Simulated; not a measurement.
This run works on a generated trial structure, not on a known crystal.

Input and command of a plane-wave DFT calculation:

```yaml
crystal:
  lattice:
    - [4.8355604473, 0.0, 0.0]
    - [2.0065603615, 4.7479876644, 0.0]
    - [2.2461391519, 1.2801058225, 4.7930550205]
  atoms:
    - { symbol: Al, position: [0.9084345677, 0.2775016647, 0.9396628556] }
    - { symbol: Al, position: [0.6298486672, 0.0086149791, 0.6551297002] }
    - { symbol: Al, position: [0.0915654323, 0.7224983353, 0.0603371444] }
    - { symbol: Al, position: [0.3701513328, 0.9913850209, 0.3448702998] }
    - { symbol: "N", position: [0.2700983084, 0.308314479, 0.0246644563] }
    - { symbol: "N", position: [0.7299016916, 0.691685521, 0.9753355437] }
    - { symbol: "N", position: [0.5630021954, 0.2963824077, 0.8244175883] }
    - { symbol: "N", position: [0.4369978046, 0.7036175923, 0.1755824117] }
    - { symbol: "N", position: [0.2073940055, 0.0119476064, 0.711662562] }
    - { symbol: "N", position: [0.7926059945, 0.9880523936, 0.288337438] }
basis:
  ecutwfc: 420
kpoints:
  mp_grid: { grid: [8, 8, 6] }
hamiltonian:
  xc: pbe
scf:
  occupations: { method: gaussian, width: 0.1 }
output:
  forces: true
  stress: true
  eigenvalues: true
  write_density: true
  write_potential: true
  elf: true
  volumetric_format: npy
relax:
  adjacent_minimum: "off"
  f_tol: 0.01
  max_steps: 80
  cell: { stress_tol: 0.05 }
```

```bash
dft run input.yaml --threads 1 --pin off --max-ram 2560MiB --backend cpu --events-out ev --progress --plain --runs-dir out
```

Processor: Intel(R) Xeon(R) Processor @ 2.50GHz (Skylake/Cascade Lake), 1 thread, on a host shared with other jobs.

Problem. How long does it run, and how much memory does it take?

Solution. About 13 min, peak memory 0.76 GiB. It solves 31 bands at 196 k points (after reduction by symmetry) with about 2153 plane waves (on the last cell), in 59 SCF iterations over 10 ionic steps.
